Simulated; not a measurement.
Input and command of a plane-wave DFT calculation:

```yaml
crystal:
  lattice:
    - [0.0, 0.0, 6.1639218]
    - [0.0, 6.59026276, 0.0]
    - [-9.512225, -3.29513138, 0.0]
  atoms:
    - { symbol: Be, position: [0.0042008292, 0.734089019, 0.8003422014] }
    - { symbol: Be, position: [0.4994590443, 0.2670633213, 0.2007195121] }
    - { symbol: O, position: [0.3806277805, 0.7315759227, 0.7990873072] }
    - { symbol: O, position: [0.3807515269, 0.5392641543, 0.4042939156] }
    - { symbol: O, position: [0.3832006117, 0.1328054582, 0.6001129925] }
    - { symbol: O, position: [0.3796440822, 0.3330067506, 0.0016913661] }
    - { symbol: O, position: [0.8757041389, 0.4565004259, 0.6007751599] }
    - { symbol: Mg, position: [0.001153776, 0.5314890454, 0.4008431464] }
    - { symbol: Mg, position: [0.9988334301, 0.1330108615, 0.5968883646] }
    - { symbol: Mg, position: [0.4984735939, 0.4685852348, 0.5992992473] }
    - { symbol: Mg, position: [0.4959085749, 0.6622772018, 0.0034255995] }
    - { symbol: Zn, position: [0.9993353972, 0.3310973788, 0.998604103] }
    - { symbol: Cd, position: [0.002413867, 0.9374613369, 0.2012586337] }
    - { symbol: Cd, position: [0.4987071971, 0.8665469394, 0.3987128592] }
    - { symbol: Cd, position: [0.4971460552, 0.0675706614, 0.7997634283] }
    - { symbol: Te, position: [0.3786517534, 0.9287958285, 0.2018863439] }
    - { symbol: Te, position: [0.8735523223, 0.2643097083, 0.1979631846] }
    - { symbol: Te, position: [0.8807760442, 0.8695379819, 0.3977146636] }
    - { symbol: Te, position: [0.8736237014, 0.0681874316, 0.8020668732] }
    - { symbol: Te, position: [0.8825681878, 0.6663101784, 0.9986957914] }
  symmetry: { detect: false }
basis:
  ecutwfc: 420
kpoints:
  mp_grid: { grid: [2, 2, 1], shift: [0.5, 0.5, 0.0] }
hamiltonian:
  xc: pbe
scf:
  occupations: { method: gaussian, width: 0.1 }
  lower_state_search: "off"
output:
  forces: true
  stress: true
  eigenvalues: true
relax:
  adjacent_minimum: "off"
  f_tol: 0.04
  max_steps: 50
  cell: { stress_tol: 0.3 }
```

```bash
dft run input.yaml --threads 4 --pin off --max-ram 9216MiB --backend cpu --events-out ev --progress --plain --runs-dir out
```

Processor: Arm Neoverse V2, 4 threads, on a host shared with other jobs.

Task: How long does it run, and how much memory does it take?

Result: About 3 min on 4 threads of Arm Neoverse V2, with other jobs on the host, peak memory 1 GiB. It solves 136 bands at 2 k points (the mesh reduced by symmetry) with about 8699 plane waves (on the last cell), in 250 SCF iterations over 29 ionic steps.
